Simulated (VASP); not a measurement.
# YN in VASP: relaxing the cell with several functionals

One table from this session's results is given with a row withheld; the runs are named, their logs left out.

Program: VASP 6.6.1. PAW datasets, plane waves, zero pressure. Calculated at 0 K for a non-magnetic cell.

## The cell

It is cubic, Fm-3m (No. 225); a = 5.235 Å in the conventional setting, 17.93 Å³ an atom. Y has 6 N at 2.62 Å; N has 6 Y at 2.62 Å.

The structure in full:

```
CELL_PARAMETERS angstrom
0.00000 2.61743 2.61743
2.61743 0.00000 2.61743
2.61743 2.61743 0.00000
ATOMIC_POSITIONS crystal
Y 0.00000 0.00000 0.00000
N 0.50000 0.50000 0.50000
```

The first run:

INCAR

```
ENCUT = 600.000000
SIGMA = 0.020000
EDIFF = 1.00e-07
EDIFFG = -5.00e-03
GGA = PE
PREC = Accurate
IBRION = 2
ISIF = 3
ISMEAR = -1
NBANDS = 15
NELM = 120
NSW = 40
LASPH = .TRUE.
LCHARG = .FALSE.
LWAVE = .FALSE.
LREAL = .FALSE.
```

KPOINTS

```
KPOINTS created by Atomic Simulation Environment
0
Gamma
8 8 8
0 0 0
```

POSCAR

```
Y  N
 1.0000000000000000
     0.0000000000000000    2.6174339999999998    2.6174339999999998
     2.6174339999999998    0.0000000000000000    2.6174339999999998
     2.6174339999999998    2.6174339999999998    0.0000000000000000
 Y   N
   1   1
Cartesian
  0.0000000000000000  0.0000000000000000  0.0000000000000000
  2.6174339999999998  2.6174339999999998  2.6174339999999998
```

Potentials: the recommended PBE PAW datasets, 16 valence electrons in the neutral cell.

The run is started by

```console
$ mpirun -np 1 vasp_std
```

Steps of the session up to this table: Relaxing with PBE; Relaxing with r2SCAN; PBEsol: cell and atoms; Relaxing with LDA.

One of the session's tables, all rows but one given; the rest of the session is left out.

| level | a (Å) | volume (Å³/atom) |
| --- | --- | --- |
| PBE | 4.904 | 14.739 |
| r2SCAN | 4.897 | 14.678 |
| PBEsol | 4.855 | 14.303 |
| LDA | ? | ? |

Estimate the missing values for LDA.

The run gave: a (Å): 4.821; volume (Å³/atom): 14.007. In the column «a (Å)» it is the lowest.

The PBE run changed the volume by -17.8 % from its own start of 17.93 Å³/atom. LDA gives the smallest cell and PBE the largest, 5.2 % apart in volume. LDA's volume lies 5.0 % below PBE's.

Wall time of the runs with 2 atoms in the input: LDA relaxation, 18 s; PBE relaxation, 19 s; PBEsol relaxation, 21 s; r2SCAN relaxation, 3 min. They ran on one MPI rank of Intel Xeon Platinum 8488C. This isn't a like-for-like benchmark. The hosts were shared with other jobs.
